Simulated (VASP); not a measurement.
# B49N50 (a cell with a defect) in VASP: hyperfine couplings with PBE

Aim: the hyperfine couplings of B49N50 (a cell with a defect) with PBE.

Everything below comes from runs of VASP 6.6.1. Logs are shortened: lines on timing, memory, paths and dates and some standing lists are left out, and cuts for length are marked.

### Step 1. The crystal as given

The cell holds a defect, 99 atoms: a = 12.560 Å, b = 12.560 Å, c = 20.000 Å, α = 90.00°, β = 90.00°, γ = 120.00°.

The cell was built by a generator and needn't be a form met in nature.

### Step 2. Hyperfine couplings, PBE, collinear spin, ferromagnetic start

The input, INCAR:

```
SYSTEM = B49N50
PREC = Accurate
ENCUT = 420
EDIFF = 1E-7
ISMEAR = 0
SIGMA = 0.01
LREAL = .FALSE.
LASPH = .TRUE.
NELM = 60
ALGO = Fast
ISIF = 2
LWAVE = .FALSE.
LCHARG = .FALSE.
ISPIN = 2
MAGMOM = 0.66 0 0.66 0 0 0 0 0 0 0 0 0 0 0 0 0 0 0 0 0 0 0 0 0 0 0 0 0 0 0 0 0 0 0 0 0 0 0 0 0 0.66 0 0 0 0 0 0 0 0 0 0 0 0 0 0 0 0 0 0 0 0 0 0 0 0 0 0 0 0 0 0 0 0 0 0 0 0 0 0 0 0 0 0 0 0 0 0 0 0 0 0 0 0 0 0 0 0 0 0
LORBIT = 11
NUPDOWN = 2
GGA = PE
LHYPERFINE = .TRUE.
NELECT = 398
ISYM = 0
LDMATRIX = .TRUE.
NGYROMAG = 3.0777 13.663
LEFG = .TRUE.
QUAD_EFG = 20.44 0
LUSENCCL = .FALSE.
```

The input, KPOINTS:

```
regular mesh
0
G
  1 1 1
  0 0 0
```

The input, POSCAR:

```
B49N50
1.0
   12.5600000000      0.0000000000      0.0000000000
   -6.2800000000     10.8772790715      0.0000000000
    0.0000000000      0.0000000000     20.0000000000
N B
50 49
Direct
    0.1369890000      0.0630157000      0.0832500000
    0.0666660000      0.1333320000      0.2497500000
    0.1369885000      0.2739770000      0.0832500000
    0.0665783000      0.3333292000      0.2497500000
    0.1335601000      0.4674986000      0.0832500000
    0.0666019000      0.5333108000      0.2497500000
[... 91 lines left out ...]
    0.8682780000      0.9346158000      0.0832500000
    0.9334776000      0.8669552000      0.2497500000
```

Potentials or basis: VASP PAW PBE potentials, release 64 (N, B).

Run with:

```
> cat potpaw_PBE.64/N/POTCAR potpaw_PBE.64/B/POTCAR > POTCAR
> mpirun -np 1 vasp_std > vasp.out
```

OUTCAR:

```text
SYSTEM = B49N50
   PREC = Accurate
   ENCUT = 420
   EDIFF = 1E-7
   ISMEAR = 0
   LREAL = .FALSE.
   LASPH = .TRUE.
   NELM = 60
   ISIF = 2
   ISPIN = 2
   LORBIT = 11
   NUPDOWN = 2
   GGA = PE
   NELECT = 398
   ISYM = 0

 ion  position               nearest neighbor table
   1  0.137  0.063  0.083-  60 1.40  58 1.40
   2  0.067  0.133  0.250-  51 1.44  91 1.44  53 1.44
   3  0.137  0.274  0.083-  52 1.40  62 1.40
   4  0.067  0.333  0.250-  55 1.45  93 1.45  53 1.45
   5  0.134  0.467  0.083-  54 1.44  64 1.45  52 1.48
   6  0.067  0.533  0.250-  57 1.45  95 1.45  55 1.45
   7  0.134  0.667  0.083-  66 1.45  54 1.45  56 1.45
   8  0.067  0.733  0.250-  57 1.45  97 1.45  59 1.45
   9  0.134  0.866  0.083-  56 1.44  68 1.45  58 1.48
[... 88 lines left out ...]
  98  0.868  0.935  0.083-  41 1.40  49 1.45  39 1.48
  99  0.933  0.867  0.250-  50 1.45  10 1.45  48 1.45

IMPORTANT INFORMATION: All symmetrisations will be switched off!
NOSYMM: (Re-)initialisation of all symmetry stuff for point group C_1.

----------------------------------------------------------------------------------------

                                     Primitive cell

  volume of cell :    2732.3725

  direct lattice vectors                    reciprocal lattice vectors
    12.560000000  0.000000000  0.000000000     0.079617834  0.045967378 -0.000000000
    -6.280000000 10.877279072  0.000000000     0.000000000  0.091934756  0.000000000
     0.000000000  0.000000000 20.000000000     0.000000000 -0.000000000  0.050000000

  length of vectors
    12.560000000 12.560000000 20.000000000     0.091934756  0.091934756  0.050000000

  position of ions in fractional coordinates (direct lattice)
     0.136989000  0.063015700  0.083250000
     0.066666000  0.133332000  0.249750000
     0.136988500  0.273977000  0.083250000
     0.066578300  0.333329200  0.249750000
     0.133560100  0.467498600  0.083250000
     0.066601900  0.533310800  0.249750000
[... 91 lines left out ...]
     0.868278000  0.934615800  0.083250000
     0.933477600  0.866955200  0.249750000

  ion indices of the primitive-cell ions
   primitive index   ion index
                 1           1
                 2           2
                 3           3
                 4           4
                 5           5
                 6           6
[... 91 lines left out ...]
                98          98
                99          99

----------------------------------------------------------------------------------------

 KPOINTS: regular mesh

Automatic generation of k-mesh.
 Grid dimensions read from file:
 generate k-points for:    1    1    1

 Generating k-lattice:

  Cartesian coordinates                     Fractional coordinates (reciprocal lattice)
     0.079617834  0.045967378 -0.000000000     1.000000000  0.000000000  0.000000000
     0.000000000  0.091934756  0.000000000     0.000000000  1.000000000  0.000000000
     0.000000000 -0.000000000  0.050000000     0.000000000  0.000000000  1.000000000

  Length of vectors
     0.091934756  0.091934756  0.050000000

  Shift w.r.t. Gamma in fractional coordinates (k-lattice)
     0.000000000  0.000000000  0.000000000

 Subroutine IBZKPT returns following result:
 ===========================================

 Found      1 irreducible k-points:

 Following reciprocal coordinates:
            Coordinates               Weight
  0.000000  0.000000  0.000000      1.000000
   k-points           NKPTS =      1   k-points in BZ     NKDIM =      1   number of bands    NBANDS=    250
   number of dos      NEDOS =    301   number of ions     NIONS =     99
   total plane-waves  NPLWV = 987840
   dimension x,y,z NGX =    84 NGY =   84 NGZ =  140
   dimension x,y,z NGXF=   168 NGYF=  168 NGZF=  280
   ions per type =              50  49
   NGX,Y,Z   is equivalent  to a cutoff of  11.12, 11.12, 11.64 a.u.
[... 633 lines left out ...]
    total drift:                                0.000004      0.000545      0.001764

  FREE ENERGIE OF THE ION-ELECTRON SYSTEM (eV)
  ---------------------------------------------------
  free  energy   TOTEN  =      -864.8240727520 eV

  energy  without entropy=     -864.8240727520  energy(sigma->0) =     -864.82407275

 Electric field gradients (V/A^2)
---------------------------------------------------------------------
 ion       V_xx      V_yy      V_zz      V_xy      V_xz      V_yz
---------------------------------------------------------------------
   1      21.178    -6.944   -14.234   -24.352     0.557    -0.322
   2       0.007     0.013    -0.021     0.001     0.000     0.000
   3     -21.005    35.241   -14.236     0.003     0.000     0.644
   4      -0.226    -0.067     0.293    -0.112     0.359    -0.327
   5      -1.285     2.235    -0.950    -1.012     0.038    -0.145
   6      -0.286    -0.136     0.422    -0.115     0.051    -0.040
[... 91 lines left out ...]
  98     -12.540   -20.503    33.043     3.724     0.006     0.030
  99     -18.114   -16.983    35.098    -0.000     0.000     0.008
---------------------------------------------------------------------

 Electric field gradients after diagonalization (V/A^2)
 (convention: |V_zz| > |V_xx| > |V_yy|)
----------------------------------------------------------------------
 ion       V_xx      V_yy      V_zz     asymmetry (V_yy - V_xx)/ V_zz
----------------------------------------------------------------------
   1     -21.003   -14.243    35.246       0.192
   2       0.014     0.007    -0.021       0.300
   3     -21.005   -14.244    35.249       0.192
   4      -0.420    -0.222     0.642       0.310
   5      -1.555    -0.956     2.511       0.238
   6      -0.349    -0.081     0.430       0.624
[... 91 lines left out ...]
  98     -21.973   -11.070    33.043       0.330
  99     -18.114   -16.983    35.098       0.032
----------------------------------------------------------------------

           NMR quadrupolar parameters

 Cq : quadrupolar parameter    Cq=e*Q*V_zz/h
 eta: asymmetry parameters     (V_yy - V_xx)/ V_zz
 Q  : nuclear electric quadrupole moment in mb (millibarn)
----------------------------------------------------------------------
 ion       Cq(MHz)       eta       Q (mb)
----------------------------------------------------------------------
   1       1.742       0.192      20.440
   2      -0.001       0.300      20.440
   3       1.742       0.192      20.440
   4       0.032       0.310      20.440
   5       0.124       0.238      20.440
   6       0.021       0.624      20.440
[... 91 lines left out ...]
  98       0.000       0.330       0.000
  99       0.000       0.032       0.000
----------------------------------------------------------------------

 Fermi contact (isotropic) hyperfine coupling parameter (MHz)
 -------------------------------------------------------------
  ion      A_pw      A_1PS     A_1AE     A_1c      A_tot
 -------------------------------------------------------------
   1      11.986    12.033    59.782   -13.557    59.735
   2      -0.013    -0.013    -0.115     0.011    -0.115
   3      11.987    12.033    59.780   -13.558    59.734
   4      -0.005    -0.005    -0.035     0.005    -0.035
   5       0.845     0.849     5.467    -0.883     5.464
   6      -0.000    -0.000    -0.001     0.000    -0.001
[... 91 lines left out ...]
  98      -0.039    -0.034     0.222     0.089     0.217
  99      -0.002    -0.002    -0.006     0.005    -0.006
 -------------------------------------------------------------

 Dipolar hyperfine coupling parameters (MHz)
 ---------------------------------------------------------------------
  ion      A_xx      A_yy      A_zz      A_xy      A_xz      A_yz
 ---------------------------------------------------------------------
   1      17.354    -3.917   -13.437   -18.421     0.184    -0.106
   2      -0.066    -0.066     0.133    -0.000    -0.000    -0.000
   3     -14.553    27.990   -13.437    -0.000     0.000     0.213
   4      -0.039    -0.015     0.054    -0.017    -0.041     0.057
   5      -0.800     1.887    -1.087    -0.810     0.003    -0.014
   6      -0.009     0.015    -0.006    -0.023    -0.015     0.019
[... 91 lines left out ...]
  98      -1.268     5.398    -4.130    -0.659    -0.002     0.031
  99      -0.170     0.015     0.154     0.000    -0.000    -0.304
 ---------------------------------------------------------------------

 Total hyperfine coupling parameters after diagonalization (MHz)
 (convention: |A_zz| > |A_xx| > |A_yy|)
 ----------------------------------------------------------------------
  ion      A_xx      A_yy      A_zz     asymmetry (A_yy - A_xx)/ A_zz
 ----------------------------------------------------------------------
   1      46.297    45.182    87.726      -0.013
   2      -0.181     0.018    -0.181      -1.099
   3      46.295    45.180    87.725      -0.013
   4      -0.079     0.066    -0.091      -1.601
   5       4.439     4.377     7.576      -0.008
   6      -0.025    -0.017     0.040       0.198
[... 91 lines left out ...]
  98      -3.914    -1.116     5.679       0.493
  99      -0.232    -0.175     0.391       0.147
 ---------------------------------------------------------------------

 Spin-spin contribution to zero-field splitting tensor (MHz)
 ---------------------------------------------------------------
      D_xx      D_yy      D_zz      D_xy      D_xz      D_yz
 ---------------------------------------------------------------
   -991.909  -992.068  1983.977     0.013    -0.001    -0.002
 ---------------------------------------------------------------

 after diagonalization
 ---------------------------------------------
     D_diag          eigenvector (x,y,z)
 ---------------------------------------------
   -991.908       0.997     0.081     0.000
   -992.069      -0.081     0.997     0.000
   1983.977      -0.000    -0.000     1.000
---------------------------------------------

 total charge

# of ion       s       p       d       tot
------------------------------------------
    1        1.258   2.569   0.000   3.828
    2        1.234   2.762   0.000   3.996
    3        1.258   2.569   0.000   3.828
    4        1.233   2.755   0.000   3.989
    5        1.235   2.740   0.000   3.974
    6        1.233   2.753   0.000   3.985
[... 91 lines left out ...]
   98        0.746   1.438   0.000   2.184
   99        0.741   1.415   0.000   2.156
--------------------------------------------------
tot         98.118 206.627   0.000 304.745

 magnetization (x)

# of ion       s       p       d       tot
------------------------------------------
    1        0.039   0.394   0.000   0.434
    2       -0.000  -0.000   0.000  -0.000
    3        0.039   0.394   0.000   0.434
    4       -0.000  -0.000   0.000  -0.000
    5        0.003   0.025   0.000   0.028
    6       -0.000  -0.000   0.000  -0.000
[... 91 lines left out ...]
   98        0.000   0.001   0.000   0.001
   99       -0.000  -0.000   0.000  -0.000
--------------------------------------------------
tot          0.145   1.406   0.000   1.552
```

Wall time 73 min (1 × NVIDIA H100 80GB with 1 thread of AMD EPYC 7R13 (Zen 3), shared host); peak memory 3.1 GiB.

Results:

```
Free energy                                           : -864.8241 eV
Largest force                                         : 0.365 eV/Å
Net moment                                            : 2.00 μB per cell
Site moments                                          : N +0.43, -0.00, +0.03, +0.01, +0.00; B +0.00, +0.01, -0.00 μB
Valence electrons inside the program's atomic spheres : N 3.83, 4.00, 3.99, 3.97, 3.98; B 2.15, 2.18, 2.17, 2.16
```

Forces in eV/Å, atoms in the order of the input:
```
N   -0.060  0.034  0.001
N    0.000  0.000  0.365
N    0.000 -0.069  0.001
N    0.089 -0.099  0.237
N    0.000  0.014 -0.040
N    0.029 -0.041  0.169
N   -0.004 -0.002 -0.057
N   -0.021  0.046  0.169
N    0.013 -0.007 -0.040
N   -0.041  0.126  0.238
N    0.012 -0.007 -0.040
N   -0.130 -0.028  0.238
N    0.035  0.020 -0.023
N   -0.089 -0.098  0.237
N    0.000  0.014 -0.040
N    0.000 -0.072  0.181
N    0.000  0.012 -0.057
N   -0.010 -0.005  0.164
N    0.011 -0.006 -0.057
N   -0.062  0.035  0.180
N    0.000  0.004 -0.057
N   -0.050 -0.005  0.169
N    0.017  0.001 -0.054
N   -0.081 -0.047  0.176
N    0.010  0.015 -0.054
N   -0.029 -0.041  0.169
N    0.004 -0.002 -0.057
N    0.010 -0.005  0.164
N   -0.011 -0.006 -0.057
N    0.000  0.011  0.164
N   -0.012 -0.007 -0.040
N    0.050 -0.005  0.169
N   -0.017  0.001 -0.054
N    0.000 -0.021  0.162
N    0.000  0.000 -0.056
N   -0.018  0.011  0.162
N   -0.007 -0.015 -0.054
N    0.021  0.046  0.169
N   -0.013 -0.007 -0.040
N    0.062  0.035  0.180
N    0.060  0.034  0.001
N    0.130 -0.028  0.238
N   -0.035  0.020 -0.023
N    0.081 -0.047  0.176
N   -0.010  0.015 -0.054
N    0.018  0.011  0.162
N    0.007 -0.015 -0.054
N    0.000  0.094  0.176
N    0.000 -0.041 -0.023
N    0.041  0.126  0.238
B    0.157 -0.089 -0.262
B   -0.015 -0.006 -0.081
B    0.000  0.180 -0.262
B    0.009 -0.008 -0.038
B   -0.013  0.128 -0.096
B   -0.002  0.012 -0.038
B    0.030  0.017 -0.070
B   -0.013 -0.010 -0.081
B    0.104 -0.075 -0.096
B    0.002  0.015 -0.081
B    0.117 -0.053 -0.096
B    0.015 -0.006 -0.081
B    0.108  0.062 -0.120
B    0.000 -0.008 -0.046
B    0.013  0.128 -0.096
B    0.002  0.002 -0.035
B    0.000  0.051 -0.069
B   -0.005  0.003 -0.046
B    0.045 -0.025 -0.070
B   -0.011 -0.004 -0.038
B    0.000 -0.034 -0.070
B   -0.029 -0.016 -0.042
B    0.039 -0.005 -0.073
B   -0.009 -0.008 -0.038
B    0.016  0.036 -0.073
B   -0.002  0.002 -0.035
B   -0.030  0.017 -0.070
B    0.000 -0.003 -0.035
B   -0.045 -0.025 -0.070
B    0.011 -0.004 -0.038
B   -0.117 -0.053 -0.096
B    0.000 -0.012 -0.033
B   -0.039 -0.005 -0.073
B   -0.009  0.006 -0.033
B    0.000  0.000 -0.067
B    0.002  0.012 -0.038
B   -0.024 -0.032 -0.073
B    0.006  0.003 -0.046
B   -0.104 -0.075 -0.096
B   -0.002  0.015 -0.081
B   -0.157 -0.089 -0.262
B    0.029 -0.016 -0.042
B   -0.108  0.062 -0.120
B    0.010  0.006 -0.033
B   -0.016  0.036 -0.073
B    0.000  0.034 -0.042
B    0.024 -0.032 -0.073
B    0.013 -0.010 -0.081
B    0.000 -0.124 -0.120
```

Caveat: the cell carries a net charge on a neutralising background, which shifts energy and pressure; the total moment is fixed, so each spin has its own Fermi level.
